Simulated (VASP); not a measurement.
# A VASP 6.6.1 single-point calculation on HgSe

INCAR

```
NSW = 0
EDIFF = 1E-7
LCHARG = .FALSE.
ENCUT = 520
PREC = Accurate
ISMEAR = 1
ISIF = 2
LWAVE = .FALSE.
NELM = 70
SIGMA = 0.1
LASPH = .TRUE.
NBANDS = 16
IBRION = -1
LREAL = .FALSE.
GGA = RE
```

KPOINTS

```
KPOINTS created by Atomic Simulation Environment
0
Gamma
8 8 8
0 0 0
```

POSCAR

```
Hg Se
 1.0000000000000000
     0.0000000000000000    3.0926650940000000    3.0926650940000000
     3.1520442638000001    0.0000000000000000    3.0926650940000000
     3.1520442638000001    3.0926650940000000    0.0000000000000000
 Hg  Se
   1   1
Cartesian
  0.0000000000000000  0.0000000000000000  0.0000000000000000
  1.5760221319000001  1.5463325470000000  1.5463325470000000
```

The recommended PBE PAW datasets give the neutral cell 18 valence electrons.

Command

```
mpirun -np 1 vasp_std
```

OSZICAR

```
N       E                     dE             d eps       ncg     rms          rms(c)
DAV:   1     0.110516639472E+03    0.11052E+03   -0.84010E+03  1920   0.993E+02
DAV:   2     0.322544077165E+00   -0.11019E+03   -0.10255E+03  2192   0.237E+02
DAV:   3    -0.372390607299E+01   -0.40465E+01   -0.40357E+01  2264   0.466E+01
DAV:   4    -0.374123333722E+01   -0.17327E-01   -0.17326E-01  2376   0.313E+00
DAV:   5    -0.374133498066E+01   -0.10164E-03   -0.10164E-03  2360   0.211E-01    0.693E+00
DAV:   6    -0.345594642975E+01    0.28539E+00   -0.47134E-01  2808   0.930E+00    0.553E+00
DAV:   7    -0.344792881878E+01    0.80176E-02   -0.11387E-01  1992   0.235E+00    0.249E+00
DAV:   8    -0.344863150451E+01   -0.70269E-03   -0.13443E-02  2264   0.136E+00    0.196E-01
DAV:   9    -0.344871902227E+01   -0.87518E-04   -0.14788E-03  2200   0.515E-01    0.617E-02
DAV:  10    -0.344877859051E+01   -0.59568E-04   -0.18174E-04  2416   0.161E-01    0.358E-02
DAV:  11    -0.344882840567E+01   -0.49815E-04   -0.12757E-04  2208   0.889E-02    0.215E-02
DAV:  12    -0.344882664136E+01    0.17643E-05   -0.81550E-06  2192   0.361E-02    0.913E-03
DAV:  13    -0.344882727079E+01   -0.62943E-06   -0.21508E-06  2288   0.100E-02    0.283E-03
DAV:  14    -0.344882755869E+01   -0.28790E-06   -0.58822E-07  2296   0.472E-03    0.250E-03
DAV:  15    -0.344882757952E+01   -0.20831E-07   -0.61853E-09  1888   0.549E-04
   1 F= -.34488276E+01 E0= -.34489246E+01  d E =0.291047E-03
```

From OUTCAR

```
k-points           NKPTS =     59   k-points in BZ     NKDIM =     59   number of bands    NBANDS=     16

   NELECT =      18.0000    total number of electrons

   dimension x,y,z NGX =    36 NGY =   36 NGZ =   36
   dimension x,y,z NGXF=    72 NGYF=   72 NGZF=   72

  energy-cutoff  :      520.00
  volume of cell :       60.30
      direct lattice vectors                 reciprocal lattice vectors
     0.000000000  3.092665094  3.092665094    -0.158627214  0.161672857  0.161672857
     3.152044264  0.000000000  3.092665094     0.158627214 -0.161672857  0.161672857
     3.152044264  3.092665094  0.000000000     0.158627214  0.161672857 -0.161672857

 k-points in reciprocal lattice and weights: KPOINTS created by Atomic Simulation Env
   0.00000000  0.00000000  0.00000000       0.002
   0.12500000  0.00000000  0.00000000       0.016
   0.25000000  0.00000000  0.00000000       0.016
   0.37500000  0.00000000  0.00000000       0.016
   0.50000000  0.00000000  0.00000000       0.008
   0.12500000  0.12500000  0.00000000       0.008
   0.25000000  0.12500000  0.00000000       0.031
   0.37500000  0.12500000  0.00000000       0.031
   ...

 E-fermi :   1.1889

 k-point     1 :       0.0000    0.0000    0.0000
  band No.  band energies     occupation
      1     -11.7691      2.00000
      2      -5.5923      2.00000
      3      -5.5833      2.00000
      4      -5.5833      2.00000
      5      -4.9676      2.00000
      6      -4.9539      2.00000
      7       0.2596      2.00000
      8       1.1518      1.58307
      9       1.2104      0.64533
     10       1.2104      0.64533
     11       6.8121      0.00000
     12       6.8121      0.00000
     13       6.8160      0.00000
     14       9.7987      0.00000
     15      12.2575      0.00000
     16      12.5148      0.00000

 k-point     2 :       0.1250    0.0000    0.0000
  band No.  band energies     occupation
      1     -11.7130      2.00000
      2      -5.5655      2.00000
      3      -5.5569      2.00000
      4      -5.5512      2.00000
      5      -4.9682      2.00000
      6      -4.9563      2.00000
      7      -0.5951      2.00000
      8       1.0325      2.04945
      9       1.0762      2.06757
     10       1.8005     -0.00000
     11       6.5046      0.00000
     12       7.0071      0.00000
     13       7.0134      0.00000
     14      10.7233      0.00000
     15      11.5749      0.00000
     16      11.7508      0.00000

 k-point     3 :       0.2500    0.0000    0.0000
  band No.  band energies     occupation
      1     -11.5740      2.00000
      2      -5.5072      2.00000
      3      -5.4977      2.00000
      4      -5.4088      2.00000
      5      -4.9603      2.00000
      6      -4.9541      2.00000
      7      -1.8799      2.00000
      8       0.7211      2.00000
      9       0.7748      2.00000
     10       2.2834     -0.00000
     11       6.6664      0.00000
     12       7.3469      0.00000
     13       7.3895      0.00000
     14      10.9541      0.00000
     15      11.3697      0.00000
     16      11.4211      0.00000

 ...

  Total        0.8055727      0.8976754      0.8976754     -0.0000000      0.0000000     -0.0000000
  in kB       21.4055926     23.8529356     23.8529356     -0.0000000      0.0000000     -0.0000000
  external PRESSURE =      23.0371546 kB  Pullay stress =       0.0000000 kB

 POSITION                                       TOTAL-FORCE (eV/Angst)
 -----------------------------------------------------------------------------------
      0.00000      0.00000      0.00000         0.000000      0.000000      0.000000
      1.57602      1.54633      1.54633         0.000000     -0.000000     -0.000000
 -----------------------------------------------------------------------------------
    total drift:                               -0.000000      0.000000      0.000000

  FREE ENERGIE OF THE ION-ELECTRON SYSTEM (eV)
  ---------------------------------------------------
  free  energy   TOTEN  =        -3.4488275795 eV

  energy  without entropy=       -3.4491186263  energy(sigma->0) =       -3.44892460
```

It converged. Results: gap between bands v and c on the k mesh 0.00 eV; least direct gap on the k mesh 0.00 eV; pressure 2.3 GPa. Band v is the last that the valence electrons fill when counted band by band, and c is the next.

On sound settings PBE gives a gap of 0.00 eV on its mesh and a pressure of 1.0 GPa for the intended cell.

The run took about 71 s on one core of a shared host (Intel Xeon Platinum 8488C) and held 0.23 GiB at most.
